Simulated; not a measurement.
What a trial cell of SrPb3 relaxes into

Level of theory: DFT PBE, scalar-relativistic, plane waves, PAW. Cutoff 420 eV, Γ-centred k mesh, Gaussian smearing, no spin polarisation in the final step.

This is the end of a relaxation of cell and atoms.

```
Sr Pb
1.0
     6.46004    0.00000    0.00000
     0.00000    6.46004    0.00000
     0.00000    0.00000    6.46004
Sr Pb
2 6
Direct
  0.00000 0.00000 0.00000
  0.50000 0.50000 0.50000
  0.00000 0.50000 0.25000
  0.00000 0.50000 0.75000
  0.25000 0.00000 0.50000
  0.75000 0.00000 0.50000
  0.50000 0.75000 0.00000
  0.50000 0.25000 0.00000
```

The zero of energy is the elements' standard structures at the same level; no fitted shifts are applied.

Q: What space group does it have?

A: Pm-3n (No. 223). Conventional cell: a = 6.460 Å. Sr is coordinated by 12 Pb at 3.61 Å; Pb is coordinated by 2 Pb at 3.23 Å, 4 Sr at 3.61 Å and 8 Pb at 3.96 Å.

Q: How far does it lie from the elements in energy?

A: -0.19 eV/atom.

Q: Is it a metal?

A: Yes, bands cross the Fermi level on the 6×6×6 mesh.

The final run used a 6×6×6 mesh on its 8-atom cell and 0.10 eV smearing. For metals, differences of a few meV/atom aren't resolved. Spin–orbit coupling is left out. The cell came from a trial start, so SrPb3 may not exist in this structure.

Cost: 2 runs of about 2.6 core-minutes in all, on AMD EPYC (Zen 3) (shared hosts).